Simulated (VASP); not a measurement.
# CdSe (F-43m) in VASP: a series of runs, part 2 of 2

VASP 6.6.1.

**3. Single point, PBEsol**

This run uses another cell than the first one, of 28.13 Å³/atom, 0.972 times its volume.

Contents of INCAR:

```
ALGO = Normal ; EDIFF = 1E-7
ENCUT = 520 ; GGA = PS
ISIF = 2 ; ISMEAR = 0
LASPH = T ; LCHARG = F
LREAL = F ; LWAVE = F
NBANDS = 16 ; NELM = 100
PREC = Accurate ; SIGMA = 0.02
```

Contents of KPOINTS:

```
k-points
0
Gamma
  4 4 4
```

Contents of POSCAR:

```
CdSe
1.0
    0.0000000000      3.0413096069      3.0413096069
    3.0413096069      0.0000000000      3.0413096069
    3.0413096069      3.0413096069      0.0000000000
Cd Se
1 1
Direct
    0.0000000000      0.0000000000      0.0000000000
    0.2500000000      0.2500000000      0.2500000000
```

Potentials or basis: VASP PAW PBE potentials, release 64 (Cd, Se).

The run is started by

```sh
cat potpaw_PBE.64/Cd/POTCAR potpaw_PBE.64/Se/POTCAR > POTCAR
mpirun -np 1 vasp_std > vasp.out
```

OUTCAR:

```text
EDIFF = 1E-7
   ENCUT = 520
   GGA = PS
   ISIF = 2
   ISMEAR = 0
   LASPH = T
   LREAL = F
   NELM = 100
   PREC = Accurate

 ion  position               nearest neighbor table
   1  0.000  0.000  0.000-   2 2.63   2 2.63   2 2.63   2 2.63
   2  0.250  0.250  0.250-   1 2.63   1 2.63   1 2.63   1 2.63

  LATTYP: Found a face centered cubic cell.
 ALAT       =     6.0826192138

  Lattice vectors:

 A1 = (   0.0000000000,   3.0413096069,   3.0413096069)
 A2 = (   3.0413096069,   0.0000000000,   3.0413096069)
 A3 = (   3.0413096069,   3.0413096069,   0.0000000000)

Analysis of symmetry for initial positions (statically):
=====================================================================
 Subroutine PRICEL returns:
 Original cell was already a primitive cell.

 Routine SETGRP: Setting up the symmetry group for a
 face centered cubic supercell.

 Subroutine GETGRP returns: Found 24 space group operations
 (whereof 24 operations were pure point group operations)
 out of a pool of 48 trial point group operations.

The static configuration has the point symmetry T_d .

Analysis of symmetry for dynamics (positions and initial velocities):
[... 143 lines left out ...]
 E-fermi :   1.0053     XC(G=0):  -9.0862

 val. band max:        0.8420574240   @ k =   0.0000   0.0000   0.0000
 cond. band min:       1.3076824114   @ k =   0.0000   0.0000   0.0000
 fundamental gap:      0.4656249874
 Fermi energy:         1.0053377155

 k-point     1 :       0.0000    0.0000    0.0000
  band No.  band energies     occupation
      1     -11.7756      2.00000
      2      -7.1012      2.00000
      3      -7.1012      2.00000
      4      -7.1012      2.00000
      5      -6.7231      2.00000
      6      -6.7231      2.00000
[... 129 lines left out ...]
      3      -6.9069      2.00000
      4      -6.7580      2.00000
      5      -6.7192      2.00000
      6      -6.2336      2.00000
[... 8 lines left out ...]
     15      13.3697      0.00000
     16      13.8600      0.00000

------------------------ aborting loop because EDIFF is reached ----------------------------------------

  FORCE on cell =-STRESS in cart. coord.  units (eV):
  Direction    XX          YY          ZZ          XY          YZ          ZX
  --------------------------------------------------------------------------------------
  -------------------------------------------------------------------------------------
  Total        0.1854156      0.1854156      0.1854156      0.0000000      0.0000000      0.0000000
  in kB        5.2801332      5.2801332      5.2801332      0.0000000      0.0000000      0.0000000
  external PRESSURE =       5.2801332 kB  Pullay stress =       0.0000000 kB

 VOLUME and BASIS-vectors are now :
 -----------------------------------------------------------------------------
  energy-cutoff  :      520.00
  volume of cell :       56.26
      direct lattice vectors                 reciprocal lattice vectors
     0.000000000  3.041309607  3.041309607    -0.164402861  0.164402861  0.164402861
     3.041309607  0.000000000  3.041309607     0.164402861 -0.164402861  0.164402861
     3.041309607  3.041309607  0.000000000     0.164402861  0.164402861 -0.164402861

 POSITION                                       TOTAL-FORCE (eV/Angst)
 -----------------------------------------------------------------------------------
      0.00000      0.00000      0.00000         0.000000      0.000000      0.000000
      1.52065      1.52065      1.52065        -0.000000     -0.000000     -0.000000
 -----------------------------------------------------------------------------------
    total drift:                               -0.000000     -0.000000     -0.000000

  FREE ENERGIE OF THE ION-ELECTRON SYSTEM (eV)
  ---------------------------------------------------
  free  energy   TOTEN  =        -6.1239803469 eV

  energy  without entropy=       -6.1239803469  energy(sigma->0) =       -6.12398035
```

OSZICAR:

```text
N       E                     dE             d eps       ncg     rms          rms(c)
DAV:   1     0.109912368360E+03    0.10991E+03   -0.89521E+03   256   0.102E+03
DAV:   2    -0.269626294830E+01   -0.11261E+03   -0.10715E+03   320   0.253E+02
DAV:   3    -0.650756348363E+01   -0.38113E+01   -0.38071E+01   272   0.490E+01
DAV:   4    -0.652154737049E+01   -0.13984E-01   -0.13983E-01   336   0.302E+00
DAV:   5    -0.652162979869E+01   -0.82428E-04   -0.82428E-04   304   0.200E-01    0.601E+00
DAV:   6    -0.615068354299E+01    0.37095E+00   -0.58013E-01   368   0.986E+00    0.484E+00
DAV:   7    -0.612505818918E+01    0.25625E-01   -0.13730E-01   320   0.255E+00    0.219E+00
DAV:   8    -0.612399210014E+01    0.10661E-02   -0.14616E-02   288   0.146E+00    0.220E-01
DAV:   9    -0.612392041523E+01    0.71685E-04   -0.14436E-03   320   0.509E-01    0.480E-02
DAV:  10    -0.612395136583E+01   -0.30951E-04   -0.15343E-04   296   0.158E-01    0.399E-02
DAV:  11    -0.612398038320E+01   -0.29017E-04   -0.47524E-05   304   0.485E-02    0.154E-02
DAV:  12    -0.612398001919E+01    0.36401E-06   -0.14142E-06   312   0.157E-02    0.762E-03
DAV:  13    -0.612398038285E+01   -0.36366E-06   -0.10751E-06   312   0.638E-03    0.293E-03
DAV:  14    -0.612398034690E+01    0.35945E-07   -0.59869E-08   248   0.182E-03
   1 F= -.61239803E+01 E0= -.61239803E+01  d E =-.598629E-32
```

stdout:

```text
POSCAR found type information on POSCAR CdSe
 POSCAR found :  2 types and       2 ions
 scaLAPACK will be used
 -----------------------------------------------------------------------------
|                                                                             |
|                                                                             |
|     You enforced a specific xc type in the INCAR file but a different       |
|     I HOPE YOU KNOW WHAT YOU ARE DOING!                                     |
|                                                                             |
 -----------------------------------------------------------------------------

 LDA part: xc-table for (Slater+PW92), standard interpolation
 POSCAR, INCAR and KPOINTS ok, starting setup
 FFT: planning ... GRIDC
 FFT: planning ... GRID_SOFT
 FFT: planning ... GRID
 WAVECAR not read
 entering main loop
```

Wall time 13 s (1 thread of AMD EPYC 7R43 (Zen 3), shared host); peak memory 0.14 GiB.

Results:

| Quantity | Value |
| --- | --- |
| Free energy | -6.1240 eV |
| Pressure | 0.5 GPa |
| Band gap on the k mesh | 0.47 eV, direct |

Levels at points of the mesh, in eV from the valence-band top:
| k point | band 5 | band 6 | band 7 | band 8 | band 9 | band 10 | band 11 | band 12 | band 13 | band 14 |
| --- | --- | --- | --- | --- | --- | --- | --- | --- | --- | --- |
| (0.00, 0.00, 0.00) | -7.57 | -7.57 | 0.00 | 0.00 | 0.00 | 0.47 | 5.83 | 5.83 | 5.83 | 9.58 |
| (0.50, 0.00, 0.00) | -7.54 | -7.27 | -4.46 | -0.76 | -0.76 | 2.27 | 6.34 | 6.34 | 7.27 | 9.86 |
| (0.50, 0.50, 0.00) | -7.51 | -7.21 | -4.14 | -1.88 | -1.88 | 2.98 | 3.66 | 8.98 | 10.11 | 10.11 |

Caveat: the k mesh is coarse (spacing up to 0.45 Å⁻¹), so the values aren't converged; the PAW data sets were made with another functional, which shifts forces and pressure a little.
